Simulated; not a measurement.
**Sn7Ir3 at a changed volume: ¹¹⁹Sn Mössbauer parameters**

Cell: a structure deposited in the COD, relaxed with PBE at fixed cell and then changed (volume scaled by 0.98, ions relaxed).

```cif
data_Sn7Ir3
_symmetry_space_group_name_H-M 'Im-3m'
_symmetry_Int_Tables_number 229
_cell_length_a 9.2901
_cell_length_b 9.2901
_cell_length_c 9.2901
_cell_angle_alpha 90.000
_cell_angle_beta 90.000
_cell_angle_gamma 90.000
loop_
_atom_site_label
_atom_site_type_symbol
_atom_site_symmetry_multiplicity
_atom_site_Wyckoff_symbol
_atom_site_fract_x
_atom_site_fract_y
_atom_site_fract_z
Sn1 Sn 12 d 0.2500 0.0000 0.5000
Sn7 Sn 16 f 0.1652 0.1652 0.1652
Ir Ir 12 e 0.3426 0.0000 0.0000
```

One atom of each set is listed; the run and its k-mesh use a cell of 20 atoms with edges of 8.05, 8.05, 8.05 Å.

All values are calculated (DFT, PBE, plane waves and PAW, scalar-relativistic, 420 eV cutoff, Γ-centred 5×5×5 k-points, Fermi–Dirac smearing 0.05 eV), not measured.

Isomer shifts (against SnO₂) follow from the electron density at the nucleus, δ = α(ρ − ρ₀), with α = 0.099 mm s⁻¹ a₀³ and ρ₀ = 183191.44 a₀⁻³ from a line fitted to 8 measured compounds at this level of theory (rms miss 0.12 mm/s). ΔE_Q = ½eQV_zz(1 + η²/3)^½ with Q = -0.132 b for the 23.9 keV state.

**Question.** Give the isomer shift and quadrupole splitting of each Sn site.

**Answer.** 

```
site  atoms                          first shell  ρ − ρ₀ (a₀⁻³)  δ (mm/s)  ΔE_Q (mm/s)     η
 Sn1      6  4 Ir at 2.74 Å; also 4 Sn at 3.28 Å           19.0      1.87         0.88  0.00
 Sn7      8  3 Ir at 2.73 Å, 4 Sn at 2.73–3.07 Å           18.1      1.79        -0.10  0.00
```

The shifts of Sn1, Sn7 are in the range of covalently or intermetallically bonded tin.

With no gap above 0.1 eV, as in a metal, the gradients converge slowly in k; expect changes of a tenth or more on a denser mesh. Without spin–orbit coupling the gradients at and beside Ir can be off by some per cent, at some sites by more. At this changed cell the PBE pressure is 10 GPa.

The run behind this (20 atoms in its input) took 40 s (wall time) on 4 threads of Arm Neoverse V1. The command was `dft run input.yaml --threads 4 --pin off --max-ram 8192MiB --backend cpu --events-out ev --progress --plain --runs-dir out`. The host was shared, so the time is rough. The program was a development build.
